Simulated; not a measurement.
Method: DFT PBE, scalar-relativistic, plane waves, PAW. Plane waves to 420 eV, an 18×18×18 mesh through Γ for the 2-atom cell and 0.10 eV Gaussian smearing; no spin polarisation.

The zero of energy is the elements' standard structures at the same level (F₂ as a molecule); no fitted shifts are applied.

Question: Give a relaxed trial structure of a trigonal metal with formula PbF, with a formation energy near −1.45 eV/atom and a density near 9.38 g/cm³, in a cell of 2 atoms.

Answer: PbF, space group R-3m (No. 166). Around Pb lie 6 F at 2.82 Å and 6 Pb at 3.37 Å; F is surrounded by 6 Pb at 2.82 Å and 6 F at 3.37 Å.

```
Pb F
1.0
     1.68291    0.97163    4.08319
    -1.68291    0.97163    4.08319
     0.00000   -1.94325    4.08319
Pb F
1 1
Direct
  0.00000 0.00000 0.00000
  0.50000 0.50000 0.50000
```

- Volume per atom: 20.03 Å³
- Density: 9.38 g/cm³
- Energy over the elements: −1.45 eV/atom
- Gap on the 18×18×18 mesh of the 2-atom cell: 0 eV (a metal)

The cell was found from a structure generator's guess, not taken from experiment. The answer needn't be unique; the calculation gave this one.

These runs have no spin–orbit coupling, which can matter for Pb. An odd number of electrons in the primitive cell allows no gap without spin; a larger cell or a magnetic state could open one. Symmetry constrained the relaxation, so the result can be a saddle point.

Wall time of the runs with 2 atoms in the input, where recorded: PBE single point, 2.9 s; PBE cell relaxation (2 runs), 77 s to 12 min each. They ran on one thread of Arm Neoverse V1. The times give a sense of scale, and aren't a controlled comparison. The hosts were shared, so the times are rough. The program was a development build.
